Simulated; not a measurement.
**Settings compared: KCrSe2**

input.yaml:

```yaml
crystal:
  lattice:
    - [3.786565, 0.0, 0.0]
    - [-1.893282, 3.279261, 0.0]
    - [0.0, -2.186171, 7.381949]
  atoms:
    - { symbol: Se, position: [0.276, 0.552, 0.828] }
    - { symbol: Se, position: [0.724, 0.448, 0.172] }
    - { symbol: K, position: [0.5, 0.0, 0.5] }
    - { symbol: Cr, position: [0.0, 0.0, 0.0] }
  symmetry: { tolerance: 0.0003 }
kpoints:
  mp_grid: { grid: [6, 6, 6], shift: [0, 0, 0] }
magnetization:
  spin_polarized: false
scf:
  occupations: { method: gaussian, width: 0.0141 }
hamiltonian:
  pseudopotentials: { kind: paw }
  xc: pbe
basis:
  ecutwfc: 420
output:
  forces: true
  stress: true
  eigenvalues: true
```

The command:

```bash
dft run input.yaml --threads 1 --pin off --max-ram 2560MiB --backend cpu --events-out ev --progress --plain --runs-dir out
```

Origin of the cell: a known structure type with other elements, at an estimated volume, so it need not be a known compound.

Output of this run (shortened):

```
SCF iter   1: F=—  HF=-15855.499173 eV  Δρ=5.07e-3  dr2=2.08e-2
SCF iter   2: F=—  HF=-15855.503389 eV  Δρ=4.54e-3  dr2=3.87e-2  defer=33
SCF iter   3: F=—  HF=-15855.499665 eV  Δρ=9.00e-4  dr2=1.60e-3  defer=33
SCF iter   4: F=—  HF=-15855.499416 eV  Δρ=2.01e-4  dr2=2.53e-5  defer=33
SCF iter   5: F=—  HF=-15855.499404 eV  Δρ=4.37e-5  dr2=1.84e-6  defer=33
SCF iter   6: F=—  HF=-15855.499404 eV  Δρ=2.20e-5  dr2=4.83e-7  defer=33
SCF iter   7: F=-15855.499403 eV  HF=-15855.499403 eV  Δρ=5.17e-6  dr2=1.81e-8
SCF 1 converged in 7 iterations: F = -15855.499403 eV  dr2 = 1.81e-8
SCF converged after 7 iterations
Free energy (F): -15855.499403 eV
Harris-Foulkes:  -15855.499403 eV  (|F-HF|=6.84e-9)
Internal energy: -15855.498582 eV  (E = F + TS)
E sigma→0 (E₀):  -15855.498993 eV
Entropy (-TS):   -0.000822 eV (-0.205 meV/atom)
Fermi energy:    9.266880 eV
--- Per-component energies (eV) ---
  E_band       = -1091.331691
  E_kinetic    = 834.651986
  E_local      = -8461.176781  (includes V_loc(G=0)·N_el)
  E_nonlocal   = -1098.134602
  E_hartree    = 4002.002633
  E_xc         = -483.109214
  E_vxc        = -539.294280  (∫ρ·V_xc dr)
  E_paw        = -5800.281435  (= ΣΔE_a)
  E_vpaw       = 168.613236  (= ΣTr[D̂ρ^β])
  E_aug_tail   = -0.000826  (compensation charges beyond the density's cutoff)
  E_ewald      = -4849.450344
  E_smearing   = -0.000822  (= −TS)
  Σ components = -15855.499403   (vs F -15855.499403, Δ=0.00e0)
--- Forces (eV/Å), atoms counted from 1 ---
  atom   1  Se    -0.000000    -0.000000    -0.198586
  atom   2  Se     0.000000     0.000000     0.198586
  atom   3  K     -0.000000    -0.000000     0.000000
  atom   4  Cr     0.000000    -0.000000     0.000000
  max |Σ_I F_I| component: 5.55e-17 eV/Å
--- Stress (GPa, compression-positive) ---
       -1.360734       0.000000       0.000000
        0.000000      -1.360734       0.000000
        0.000000       0.000000       0.000993
  P = ⅓ Tr σ = -0.9068 GPa (-9.068 kbar)
```

The same input was run again with these changes:

1. `scf.n_extra_bands` default → 16; `basis.ecutwfc` 420 → "200 eV"
2. `hamiltonian.hubbard` default → { sites: [{ species: Cr, l: d, u_eff: 3.0 }], double_counting: fll }; `hamiltonian.xc` pbe → pbesol; `basis.xc_grid` default → 4
3. `scf.occupations` { method: gaussian, width: 0.0141 } → { method: fixed }; `scf.max_iter` default → 75

```json
{"run": "base", "end": "converged", "SCF iterations": "7", "P (GPa)": "-0.91", "max force component (eV/Å)": "0.199", "moment (μB)": "–", "ΔE(σ→0) (meV/atom)": "0"}
{"run": "1", "end": "converged", "SCF iterations": "10", "P (GPa)": "-4.11", "max force component (eV/Å)": "0.136", "moment (μB)": "–", "ΔE(σ→0) (meV/atom)": "3775.62"}
{"run": "2", "end": "converged", "SCF iterations": "25", "P (GPa)": "-1.45", "max force component (eV/Å)": "0.207", "moment (μB)": "–", "ΔE(σ→0) (meV/atom)": "–"}
{"run": "3", "end": "input refused", "SCF iterations": "0", "P (GPa)": "–", "max force component (eV/Å)": "–", "moment (μB)": "–", "ΔE(σ→0) (meV/atom)": "–"}
```

Energies are compared only where functional, datasets, charge and starting cell are the same.

Not properties of the system: run 1 (too coarse or loose: `basis.ecutwfc` = "200 eV").

Caveats of the base run: no spin polarisation, so a magnetic state may lie lower; the k mesh is coarse if the cell is a metal.

Run 1: the cutoff lies below the datasets' advice.

Time of the base run: 4.1 s on 1 thread of AMD EPYC 7R13 Processor (Zen 3), on a shared host, peak memory 0.46 GiB, from the program's own first density.
